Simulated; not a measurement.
# ZnTe: a relaxation

The task, for ZnTe: find the bulk's equilibrium cell.

Program: an electronic-structure code. Level of theory: DFT PBE+D3(BJ), scalar-relativistic, plane waves, PAW. These are calculated values, not measurements.

It takes space group F-43m (No. 216, cubic). Conventional cell: a = 6.089 Å, b = 6.089 Å, c = 6.089 Å, α = 90.00°, β = 90.00°, γ = 90.00°. Zn (site symmetry -43m) has 4 Te at 2.64 Å as nearest neighbours. Around Te (site symmetry -43m) lie 4 Zn at 2.64 Å.

As a file:

```cif
data_structure
_symmetry_space_group_name_H-M 'F-43m'
_symmetry_Int_Tables_number 216
_cell_length_a 6.0890
_cell_length_b 6.0890
_cell_length_c 6.0890
_cell_angle_alpha 90.000
_cell_angle_beta 90.000
_cell_angle_gamma 90.000
_cell_volume 225.76
loop_
_atom_site_label
_atom_site_type_symbol
_atom_site_symmetry_multiplicity
_atom_site_Wyckoff_symbol
_atom_site_fract_x
_atom_site_fract_y
_atom_site_fract_z
_atom_site_occupancy
Zn1 Zn 4 a 0.00000 0.00000 0.00000 1
Te1 Te 4 c 0.25000 0.25000 0.25000 1
```

The structure comes from the Crystallography Open Database.

The structure above is the start of the run; the results belong to its end.

```
                         quantity                                                                      value
bulk: relaxed cell (conventional)  a = 6.084 Å, b = 6.084 Å, c = 6.084 Å, α = 90.00°, β = 90.00°, γ = 90.00°
       bulk: space group (0.01 Å)                                                            F-43m (No. 216)
                     bulk: volume                                                              28.15 Å³/atom
```

What this shows: Relaxation left the bulk's volume within 0.5 % of the start. Spin-orbit coupling is left out, which matters for the bands of Te.

Q: Write the input and the launch command of the relaxation that these results rest on.

A: The one used for the relaxation. It is one of several that fit.

input.yaml reads:

```yaml
crystal:
  lattice:
    - [0.0, 3.0445, 3.0445]
    - [3.0445, 0.0, 3.0445]
    - [3.0445, 3.0445, 0.0]
  atoms:
    - { symbol: Zn, position: [0.0, 0.0, 0.0] }
    - { symbol: Te, position: [0.75, 0.75, 0.75] }
basis:
  ecutwfc: 420
kpoints:
  mp_grid: { grid: [8, 8, 8] }
hamiltonian:
  xc: pbe
  dispersion: d3bj
scf:
  occupations: { method: gaussian, width: 0.02 }
output:
  forces: true
  stress: true
  eigenvalues: true
relax:
  adjacent_minimum: "off"
  f_tol: 0.005
  max_steps: 80
  cell: { stress_tol: 0.05 }
```

Run with:

```bash
$ dft run input.yaml --threads 4 --pin off --max-ram 10240MiB --backend cpu --events-out ev --progress --plain --runs-dir out
```

Wall-clock times with 2 atoms in the input: PBE+D3(BJ) single point, 1.2 s; PBE+D3(BJ) cell relaxation, 3.1 s. They ran on 4 threads of Arm Neoverse V1. The times give a sense of scale, and aren't a controlled comparison. The hosts were shared, and the program was a development build.
